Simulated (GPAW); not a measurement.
Here is a GPAW 26.7.0 calculation.

The input run.py:

```python
from ase.dft.bandgap import bandgap
from ase.io import read, write
from ase.units import GPa
from gpaw import GPAW, PW

atoms = read('NiO.xyz')
atoms.set_initial_magnetic_moments([1.0, 0.0])

calc = GPAW(mode=PW(800),
            xc='MGGA_X_R2SCAN+MGGA_C_R2SCAN',
            kpts={'size': (11, 11, 11), 'gamma': True},
            occupations={'name': 'fermi-dirac', 'width': 0.05},
            setups={'Ni': ':d,2.0'},
            nbands=22,
            convergence={'density': 1e-05, 'energy': 1e-05},
            maxiter=150,
            txt='gpaw.txt')
atoms.calc = calc
energy = atoms.get_potential_energy()
forces = atoms.get_forces()
stress = atoms.get_stress()
calc.write('gs.gpw')
write('result.traj', atoms)
print(f'Energy: {energy:.6f} eV')
print('Forces (eV/A):')
print(forces.round(4))
print('Stress (GPa):', (stress / GPa).round(3))
print('Moments:', calc.get_magnetic_moments().round(3))
print('Fermi level:', round(calc.get_fermi_level(), 4), 'eV')
print(f'Gap: {bandgap(calc)[0]:.4f} eV, direct: {bandgap(calc, direct=True)[0]:.4f} eV')
```

Contents of NiO.xyz:

```xyz
2
Lattice="2.5046153800 0.0000000000 0.0000000000 0.0000000000 2.5046153800 0.0000000000 0.0000000000 0.0000000000 2.5046153800" Properties=species:S:1:pos:R:3 pbc="T T T"
Ni     0.0000000000      0.0000000000      0.0000000000
O      1.2523076900      1.2523076900      1.2523076900
```

Potentials or basis: GPAW PAW data sets (gpaw-data 1.2.1), pw.

Command:

```console
$ OMP_NUM_THREADS=1 python run.py
```

Task: Estimate the band gap on the k mesh.

Result: None (metal or under the smearing width).

Task: Estimate the net moment.

Result: 2.00 μB per cell.

Task: What does it give for the site moments?

Result: Ni +1.56; O +0.35 μB.

Caveat: the stock nickel data set gives pressures a few GPa off other programs; the pressure on the cell as given is tens of GPa; the PAW data sets were made with another functional, which shifts forces and pressure a little; a cell with one magnetic atom can't hold antiferromagnetic order, which such compounds often take. The state reached can hang on the start; a lower one may exist.

Run time: the r2SCAN+U single point behind this (2 atoms in its input) needed 3.3 min on one thread of Arm Neoverse V1. The host was shared, so the time is rough.
